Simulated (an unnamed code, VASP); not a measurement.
**C215N (N_C): VASP beside the unnamed code**

Aim: how closely do two programs agree when they are given the same cell, functional and k mesh? Of the first pair: The structure shown is the start of the unnamed-code relaxation below; VASP solves that cell, so the two are compared at the walk's first step.

Main program and level: unnamed code; plane waves, with VASP 6.6.1 beside it; PBEsol.

### Step 1. The starting structure

The cell holds 216 atoms: 215 C and 1 N. Its edges and angles: a = 10.636 Å, b = 10.636 Å, c = 10.636 Å, α = 90.0°, β = 90.0°, γ = 90.0°. It derives from C (C (Fd-3m)). Nearest the centre at fractional (0.417, 0.417, 0.417): N216 at 0.05 Å, C105 at 1.51 Å, C106 at 1.53 Å, C108 at 1.54 Å, C107 at 1.56 Å, C110 at 2.48 Å, C31 at 2.48 Å, C111 at 2.50 Å. The cell carries charge +1.

### Step 2. The unnamed code: relaxation, PBEsol

The unnamed code runs on its PAW soft_1 files.

The two programs are compared at the cell with which this relaxation starts, whose forces are those of its first step.

File input.yaml:

```yaml
crystal:
  lattice:
    - [3.5453777, 0.0, 0.0]
    - [0.0, 3.5453777, 0.0]
    - [0.0, 0.0, 3.5453777]
  atoms:
    - { symbol: C, position: [0.0, 0.0, 0.0] }
    - { symbol: C, position: [0.0, 0.5, 0.5] }
    - { symbol: C, position: [0.5, 0.0, 0.5] }
    - { symbol: C, position: [0.5, 0.5, 0.0] }
    - { symbol: C, position: [0.25, 0.25, 0.25] }
    - { symbol: C, position: [0.25, 0.75, 0.75] }
    - { symbol: C, position: [0.75, 0.25, 0.75] }
    - { symbol: C, position: [0.75, 0.75, 0.25] }
  supercell: [3, 3, 3]
  defects: [{ substitution: { at: 108, symbol: "N" } }]
total_charge: 1
basis:
  ecutwfc: 420
  xc_grid: 2
hamiltonian:
  xc: pbesol
  pseudopotentials: { kind: paw, paw: { folder: soft_1 }, xc_functional: pbe }
kpoints:
  mp_grid: { grid: [1, 1, 1], shift: [0.25, 0.25, 0.25] }
scf:
  occupations: { method: fixed }
  max_iter: 80
output:
  forces: true
  charged_corrections:
    epsilon: 5.86
    static_epsilon: 5.86
    defect_position: [0.416667, 0.416667, 0.416667]
relax:
  f_tol: 0.02
  max_steps: 60
  random_displacement: { amplitude: 0.05, seed: 13 }
checkpoint:
  write: "../qp1.relax.run"
  compress: false
  write_wavefunctions: true
  write_every: 100000
```

The run is started by

```bash
dft run input.yaml --threads 32 --pin off --max-ram 84787MiB --backend cuda --events-out ev --progress --plain --runs-dir out --max-vram 78GiB
```

Numbers of over 12 decimals in the logs are rounded to 6 here.

The program printed:

```text
Engine: dft, aarch64-unknown-linux-gnu
Pseudopotentials: kind: paw
Pseudopotential: C, paw, valence charge 4, recommended cutoff 420 eV (normal), soft_1/C.paw
Pseudopotential: N, paw, valence charge 5, recommended cutoff 420 eV (normal), soft_1/N.paw
Functional definition: PBEsol
  exchange = pbesol_x
  correlation = pbesol_c
[...]
Crystal: 216 atoms, lattice volume = 1203.237 Å³
Basis set: ecut = 420 eV, 23583 PW (Γ), exchange–correlation on 144×144×144 points (8 copies of the dense FFT grid, shifted against one another)
Bands: 648, of which v1, the nominal top of the filled ones, is band 432 counted from 1 (431 counted from 0)
Symmetry: 1 space group operations
k-points: 1
Non-local potential: C, projectors of the file, l = 0: 2, l = 1: 2, l = 2: 1
Non-local potential: N, projectors of the file, l = 0: 2, l = 1: 2, l = 2: 1
PAW form: soft (Blöchl's): semilocal exchange-correlation on the pseudo side does not see the compensation charge
PAW frozen core: C, regenerated for the run's functional, and the local potential with it (the file was generated under x = pbe(κ = 0.804, μ = 0.219515), c = pbe(β = 0.066725))
PAW frozen core: N, regenerated for the run's functional, and the local potential with it (the file was generated under x = pbe(κ = 0.804, μ = 0.219515), c = pbe(β = 0.066725))
PAW one-centre angular grid: C, 110 points (default); XC on 64 Gauss nodes
PAW one-centre angular grid: N, 110 points (default); XC on 64 Gauss nodes
Initial density: superposition of atomic densities (chi_scale 0.1, normalization cell, long waves kept (reshape's long-wave potential 0.20 eV rms))
Initial wavefunctions: pseudopotential atomic-orbital guess
[...]
Functional: x = pbesol(κ = 0.804, μ = 0.123457), c = pbesol(β = 0.046)
SCF iter   1: F=—  HF=-53481.619073 eV  |Δ(HF+E_count)|=         —  Δρ=1.42e-1  dr2=1.81e2  Hψ=2184
preconditioner: auto → Resta (q_TF=auto, 2.582 Å⁻¹)  ε∞=4.3  [insulator: Δε(μ)=4.994 eV  Ē_g=17.311 eV  n_scr=364 (ndim 8)  ℏωp=31.5 eV  f_vac=0.000  ε∞_Penn≈4.3]
SCF iter   2: F=—  HF=-53432.798946 eV  |Δ(HF+E_count)|=    4.88e1  Δρ=7.69e-2  dr2=5.21e1  Hψ=1100
[...]
SCF iter   8: F=-53412.924761 eV  HF=-53412.924761 eV  |Δ(HF+E_count)|=   5.87e-6  Δρ=6.40e-6  dr2=3.53e-7  Hψ=1516
SCF 1 converged in 8 iterations: F = -53412.924761 eV  dr2 = 3.53e-7
  greatest PAW one-centre occupation: 0.778 electrons in one spin orbital (limit 2), on the N atom at site 108 (counted from 0), in its partial waves of l = 0
relax step   1: F+E_penalty+E_count = -53412.92476097 eV  Δ(F+E_penalty+E_count) = +0.000e0 eV  max|allowed force component| = 3.479e0 eV/Å  Δτ_max = 0.0000 Å  (8 SCF iters, dr2 threshold 1.00e-5 eV, accepted)
[...]
relax step   2: F+E_penalty+E_count = -53422.88660447 eV  Δ(F+E_penalty+E_count) = -9.962e0 eV  max|allowed force component| = 1.755e0 eV/Å  Δτ_max = 0.0610 Å  (5 SCF iters, dr2 threshold 1.00e-4 eV, accepted)
[...]
relax step   3: F+E_penalty+E_count = -53425.33364545 eV  Δ(F+E_penalty+E_count) = -2.447e0 eV  max|allowed force component| = 3.708e-2 eV/Å  Δτ_max = 0.0417 Å  (5 SCF iters, dr2 threshold 1.00e-4 eV, accepted)
[...]
relax step   4: F+E_penalty+E_count = -53425.33365029 eV  Δ(F+E_penalty+E_count) = -4.840e-6 eV  max|allowed force component| = 3.722e-2 eV/Å  Δτ_max = 0.0000 Å  (4 SCF iters, accepted)
[...]
relax step   5: F+E_penalty+E_count = -53425.33455586 eV  Δ(F+E_penalty+E_count) = -9.056e-4 eV  max|allowed force component| = 3.154e-2 eV/Å  Δτ_max = 0.0020 Å  (5 SCF iters, accepted)
[...]
relax step   6: F+E_penalty+E_count = -53425.33469487 eV  Δ(F+E_penalty+E_count) = -1.390e-4 eV  max|allowed force component| = 2.238e-3 eV/Å  Δτ_max = 0.0015 Å  (3 SCF iters, dr2 threshold 7.14e-7 eV, accepted)
[...]
relax step   7: F+E_penalty+E_count = -53425.33469494 eV  Δ(F+E_penalty+E_count) = -6.368e-8 eV  max|allowed force component| = 2.280e-3 eV/Å  Δτ_max = 0.0000 Å  (3 SCF iters, accepted)
[...]
NSCF: frozen V_eff on 1 k-points
the band table was solved once a step of the walk had ended and its energy, with any forces and stress, was formed, with the checks that follow a solve (3702 applications of the Hamiltonian). They found nothing against the state; the energy, forces and stress were not computed again (output.eigenvalues in the input reference)
SCF converged after 3 iterations
Free energy (F): -53425.334695 eV
Harris-Foulkes:  -53425.334695 eV  (|F-HF|=2.34e-9)
Internal energy: -53425.334695 eV  (E = F + TS)
E sigma→0 (E₀):  -53425.334695 eV
Fermi energy:    13.314662 eV
--- Per-component energies (eV) ---
  E_band       = 3896.471642
  E_kinetic    = 19495.577223
  E_local      = -11766.986081  (includes V_loc(G=0)·N_el)
  E_nonlocal   = 4981.592085
  E_hartree    = 2804.123614
  E_xc         = -10265.195319
  E_vxc        = -12719.802737  (∫ρ·V_xc dr)
  E_paw        = -20782.273583  (= ΣΔE_a)
  E_vpaw       = -1702.162987  (= ΣTr[D̂ρ^β])
  E_aug_tail   = 0.005244  (compensation charges beyond the density's cutoff)
  E_ewald      = -37896.742581
  E_core_change = 4.564703  (= ΣΔE_core)
  E_smearing   = -0.000000  (= −TS)
  E_closure    = 0.000000  (closes the sum)
  E_deformation_potential = 21.952757  (in the stress; not in F)
  Σ components = -53425.334695   (vs F -53425.334695, Δ=0.00e0)
--- Forces (eV/Å), atoms counted from 1 ---
  atom   1  C      0.00016694     0.00053929     0.00014176
  atom   2  C     -0.00004396     0.00051020    -0.00036364
  atom   3  C     -0.00012360    -0.00007955    -0.00032921
  atom   4  C      0.00006574     0.00029321    -0.00063969
  atom   5  C      0.00000505    -0.00028469     0.00031989
  atom   6  C     -0.00041957    -0.00091012     0.00010318
  [... 210 more lines of this table ...]
  max |Σ_I F_I| component: 9.17e-6 eV/Å
--- Charged-cell corrections in eV (Makov–Payne, q = +1.000 e, ε = 5.860) ---
  F (periodic)     = -53425.334695  (uncorrected; the corrections below are reported, never added to it)
  E_corr1          = +0.327752  (monopole, q²α_M/2εL)
  F Makov-Payne    = -53425.006943  (F + E_corr1; no measured alignment; for a localised charge, not one spread in a band: unchecked)
  no potential alignment in this run, which stands beside a crystal: run the host's input off dft write-host-input, and read the two finished runs by dft place-levels (neither reads a slab, a wire or a sheet, whose cell leaves a vacuum)
--- Band table (eV) ---
  k-point 0: bands = ["-8.7895", "-7.7593", "-7.3882", "-7.3882", "-7.1261", "-6.8624", "-6.8624", "-6.7294", "-6.3732", "-6.3623", "-6.3623", "-6.1332", "-5.9019", "-5.9019", "-5.8367", "-5.8367", "-
--- Relaxed structure (7 steps of the walk, 7 accepted, 0 SCFs on fresh bases) ---
  F+E_penalty+E_count = -53425.33469494 eV   max|allowed force component| = 2.280e-3 eV/Å
  atoms:
    - { symbol: C, position: [8.999627926894927e-6, -2.381036747271098e-5, 6.821455485042892e-5] }
    - { symbol: C, position: [2.7018058140912896e-6, 0.166618, 0.166710] }
    - { symbol: C, position: [0.166651, -2.9350876805746103e-5, 0.166710] }
    - { symbol: C, position: [0.166650, 0.166618, 6.277104855279686e-5] }
    - { symbol: C, position: [0.083352, 0.083320, 0.083411] }
    - { symbol: C, position: [0.083337, 0.250017, 0.250107] }
  [... 210 more lines of this table ...]
```

Wall time 6.9 s (1 × NVIDIA GB200 (shared by up to 2 runs) with 32 threads of Arm Neoverse V2, shared host); peak memory 1.8 GiB.

Reading the cycles: dr2 is the Hartree energy of the density residual (eV), the measure of convergence; HF is the Harris–Foulkes estimate of the energy, which meets the free energy F at convergence.

### Step 3. VASP: single point, PBEsol, start cell, pair 1

The same cell, functional and mesh now go to VASP, with its own data sets.

Lines of VASP's logs that name or quote its potential files are left out.

File INCAR:

```
SYSTEM = C215N
PREC = Accurate
ENCUT = 520
EDIFF = 1E-06
NELM = 120
ISMEAR = 0
SIGMA = 0.01
LREAL = Auto
ALGO = Normal
GGA = PS
NELECT = 864
NBANDS = 583
LORBIT = 11
LWAVE = .FALSE.
LCHARG = .FALSE.
ISIF = 2
ISYM = 0
LASPH = .TRUE.
GGA_COMPAT = .FALSE.
EFERMI = MIDGAP
```

File POSCAR:

```
C215N
1.0
   10.6361331050      0.0000000000      0.0000000000
    0.0000000000     10.6361331050      0.0000000000
    0.0000000000      0.0000000000     10.6361331050
C N
215 1
Direct
    0.0043248801      0.0014102870      0.9988717704
    0.0033846887      0.1659437676      0.1634992702
[... 9 atom lines left out ...]
    0.1697045329      0.1701746285      0.3339559561
[... 3 atom lines left out ...]
    0.2467062018      0.2508430436      0.4134021224
[... 10 atom lines left out ...]
    0.1650975954      0.3363064344      0.1698925711
[... 3 atom lines left out ...]
    0.2511251010      0.4125559502      0.2520652923
[... 3 atom lines left out ...]
    0.1677301311      0.3319815543      0.4956688627
    0.1623710406      0.4980193410      0.3328277265
    0.0820787020      0.4124619311      0.4149064285
[... 1 atom line left out ...]
    0.2475523740      0.4153765242      0.5871494780
    0.2520652923      0.5868674206      0.4190432703
[... 18 atom lines left out ...]
    0.1703626668      0.6678178930      0.4973612071
[... 14 atom lines left out ...]
    0.3341439943      0.1620889832      0.1660377867
[... 3 atom lines left out ...]
    0.4156585816      0.2529114645      0.2464241444
[... 3 atom lines left out ...]
    0.3314174395      0.1623710406      0.4999937428
[... 1 atom line left out ...]
    0.4998997237      0.1647215189      0.3376227022
    0.4128380076      0.0813265490      0.4184791555
    0.4130260459      0.2520652923      0.5854571336
[... 1 atom line left out ...]
    0.5818844066      0.2465181635      0.4194193469
[... 9 atom lines left out ...]
    0.3322636117      0.4955748436      0.1656617102
    0.4998997237      0.3359303578      0.1705507050
[... 1 atom line left out ...]
    0.4167868112      0.4119918354      0.0839590847
    0.4127439885      0.5831066553      0.2474583548
    0.5861152675      0.4177270025      0.2463301253
[... 1 atom line left out ...]
    0.3317935160      0.3371526066      0.3355542813
    0.3364944726      0.5033784315      0.4995236471
    0.5034724507      0.3356483004      0.5022502020
    0.5032844124      0.4967030732      0.3331097839
    0.4202655190      0.5860212484      0.5845169423
    0.5836707701      0.4150004477      0.5789698135
    0.5845169423      0.5809442153      0.4205475764
    0.3356483004      0.3362124152      0.6695102374
[... 2 atom lines left out ...]
    0.4960449393      0.4977372836      0.6655614339
    0.4144363329      0.4189492512      0.7534693221
[... 5 atom lines left out ...]
    0.4987714941      0.6702623904      0.1695164946
[... 5 atom lines left out ...]
    0.3365884918      0.6654674147      0.3301011717
[... 1 atom line left out ...]
    0.5040365655      0.6665016252      0.4975492454
[... 1 atom line left out ...]
    0.4169748494      0.7501786525      0.4119918354
[... 3 atom lines left out ...]
    0.3371526066      0.6665956443      0.6639631086
[... 16 atom lines left out ...]
    0.6632109556      0.1672600354      0.4968911114
[... 15 atom lines left out ...]
    0.6663135869      0.4954808245      0.1654736719
[... 6 atom lines left out ...]
    0.6712966009      0.3326396882      0.3329217456
    0.6706384670      0.4980193410      0.4985834558
[... 2 atom lines left out ...]
    0.7473580785      0.4128380076      0.4164107346
[... 3 atom lines left out ...]
    0.6694162183      0.3299131334      0.6649973191
[... 15 atom lines left out ...]
    0.6660315295      0.6703564096      0.3303832291
[... 15 atom lines left out ...]
    0.4210176721      0.4162226964      0.4184791555
```

File KPOINTS:

```
Points of the shifted mesh
1
Reciprocal
 0.2500000000  0.2500000000  0.2500000000 1
```

The projector-augmented-wave data sets are C and N (PBE family, release 64).

The run is started by

```bash
export OMP_NUM_THREADS=3
mpirun -np 1 vasp_std
```

The program printed:

```text
[banner, memory and clock lines left out]
running    1 mpi-ranks, on    1 nodes
[...]
Offloading initialized ...    1 GPUs detected
[...]
|                                                                             |
|               ----> ADVICE to this user running VASP <----                  |
|                                                                             |
|     You enforced a specific xc type in the INCAR file but a different       |
|     [... a line on the potential file left out ...]
|     I HOPE YOU KNOW WHAT YOU ARE DOING!                                     |
|                                                                             |

 LDA part: xc-table for (Slater+PW92), standard interpolation
 POSCAR, INCAR and KPOINTS ok, starting setup
[...]
entering main loop
       N       E                     dE             d eps       ncg     rms          rms(c)
DAV:   1     0.263769004210E+04    0.26377E+04   -0.46018E+05  1166   0.146E+03
DAV:   2    -0.190447636668E+04   -0.45422E+04   -0.43124E+04  1413   0.289E+02
DAV:   3    -0.214651012177E+04   -0.24203E+03   -0.23951E+03  1460   0.627E+01
DAV:   4    -0.215144034765E+04   -0.49302E+01   -0.49097E+01  1468   0.887E+00
DAV:   5    -0.215154862584E+04   -0.10828E+00   -0.10810E+00  1460   0.129E+00BRMIX: very serious problems
 the old and the new charge density differ
 old charge density:   865.00000 new  864.00000
    0.599E+01
DAV:   6    -0.209415243790E+04    0.57396E+02   -0.39882E+01  1388   0.852E+00    0.352E+01
DAV:   7    -0.207488740133E+04    0.19265E+02   -0.54686E+01  1380   0.948E+00    0.737E+00
DAV:   8    -0.207489783890E+04   -0.10438E-01   -0.30633E+00  1388   0.265E+00    0.193E+00
DAV:   9    -0.207489410592E+04    0.37330E-02   -0.25594E-01  1396   0.752E-01    0.531E-01
[...]
DAV:  13    -0.207489418293E+04   -0.15254E-04   -0.18129E-04  1444   0.231E-02    0.153E-02
DAV:  14    -0.207489419201E+04   -0.90785E-05   -0.51674E-05  1428   0.991E-03    0.819E-03
DAV:  15    -0.207489419125E+04    0.76022E-06   -0.25584E-06  1044   0.228E-03
   1 F= -.20748942E+04 E0= -.20748942E+04  d E =0.000000E+00
```

Parts of OUTCAR (step 3):

```text
  FREE ENERGIE OF THE ION-ELECTRON SYSTEM (eV)
  ---------------------------------------------------
  free  energy   TOTEN  =     -2074.8941912511 eV

  energy  without entropy=    -2074.8941912511  energy(sigma->0) =    -2074.89419125
```

The run ends at a pressure of 4.69 GPa, with forces up to 4.2 eV/Å.

### Step 4. Comparison

Known differences besides the potentials themselves: fixed occupations in the unnamed code, narrow Gaussian smearing in VASP; the cutoff is 420 eV in the unnamed code and 520 eV in VASP (PREC = Accurate, projectors in real space); the unnamed code makes its cores anew for this functional, VASP keeps those of its PBE data sets. Total energies have different zeros and are not compared.

Forces on 10 of the 216 atoms, those with the largest forces and the largest differences (eV/Å; atoms numbered as in POSCAR):

```tsv
atom	unnamed code x, y, z	VASP x, y, z
C17	1.478, 2.141, -2.302	1.466, 2.141, -2.329
C27	1.970, -2.413, -1.797	1.986, -2.405, -1.791
C51	1.136, -2.916, 1.395	1.170, -2.948, 1.440
C92	-0.128, 3.249, -1.348	-0.124, 3.250, -1.377
C114	-1.579, 3.479, 0.346	-1.568, 3.524, 0.347
C118	1.984, -3.207, -1.270	1.983, -3.247, -1.275
C120	-1.180, -2.482, 0.416	-1.196, -2.539, 0.390
C200	0.243, -3.149, 0.635	0.263, -3.210, 0.669
C201	3.128, 1.392, -0.869	3.181, 1.402, -0.866
C211	-1.973, 1.449, 3.395	-1.978, 1.421, 3.400
```

The forces differ by 20 meV/Å r.m.s., which is 1.4 % of the r.m.s. force of 1.470 eV/Å (both taken over all components). The cell carries a charge of +1 e against a uniform background, so its pressure also hangs on how the neutralising background is counted, and in a defect's cell a gap may be the spacing between its levels.

### Step 5. The unnamed code: relaxation, PBEsol

This run makes the geometry at which the two programs are then compared.

The structure compared here is the end of the unnamed-code relaxation.

This is the run of step 2 again, met here at its other cell.

(Continued in part 2 of 2.)

[Lines on the potential files, build, host, timing and source positions are cut from VASP's logs without a mark.]

[Logs are printed without paths, hosts, clocks, repeated set-up lines and the standing remarks that a program may print on its own settings, such as how far it seeks lower states.]

[Hosts, paths, dates, database ids (printed as entryN), source tags and the programs' standing remarks are cut or masked in the printed files.]

[VASP runs that did not converge can be left out without a line of their own.]
